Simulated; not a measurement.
Structure optimisation: vanadium, omega (AlB2-type)

All numbers below come from DFT, PBE, plane waves (420 eV) with PAW, scalar-relativistic.

k-point mesh 9×9×12, Fermi-Dirac smearing 0.05 eV, starting moments 1.00 ×3 μB. Cell and atoms relax.

Starting structure:

```yaml
crystal:
  lattice:
    - [4.2751219178, 0.0, 0.0]
    - [-2.1375609589, 3.7023641851, 0.0]
    - [0.0, 0.0, 2.6206497356]
  atoms:
    - { symbol: V, position: [0.0, 0.0, 0.0], spin: 1.0 }
    - { symbol: V, position: [0.3333333333, 0.6666666667, 0.5], spin: 1.0 }
    - { symbol: V, position: [0.6666666667, 0.3333333333, 0.5], spin: 1.0 }
hamiltonian:
  xc: pbe
  pseudopotentials:
    kind: paw
    paw:
      V: "pseudopotentials/V.paw"
basis:
  ecutwfc: 420
  fft_grid_basis: typed
kpoints:
  mp_grid: { grid: [9, 9, 12], shift: [0, 0, 0] }
magnetization:
  spin_polarized: true
scf:
  occupations: { method: fermi_dirac, width: 0.05 }
relax:
  max_steps: 60
  f_tol: 0.01
  cell: {}
```

Question: What cell does the relaxation end in?

Answer: P6/mmm with a = 4.453 Å, c = 2.387 Å (c/a = 0.536); 13.67 Å³ per atom against 13.83 at the start (-1.2 %).

Question: How much energy does the relaxation gain?

Answer: 114.4 meV per atom.

Question: Which magnetic state does it end in?

Answer: non-magnetic.

Cost: a run of the PBE relaxation behind this (3 atoms in its input) took 33 s of wall time on 2 threads of Intel Xeon 6975P-C (Granite Rapids), with a peak memory of 0.44 GiB. The command was `dft run input.yaml --threads 2 --pin off --max-ram 6144MiB --backend cpu --events-out ev --progress --plain --runs-dir out`. The host was shared with other jobs. The program was a development build.
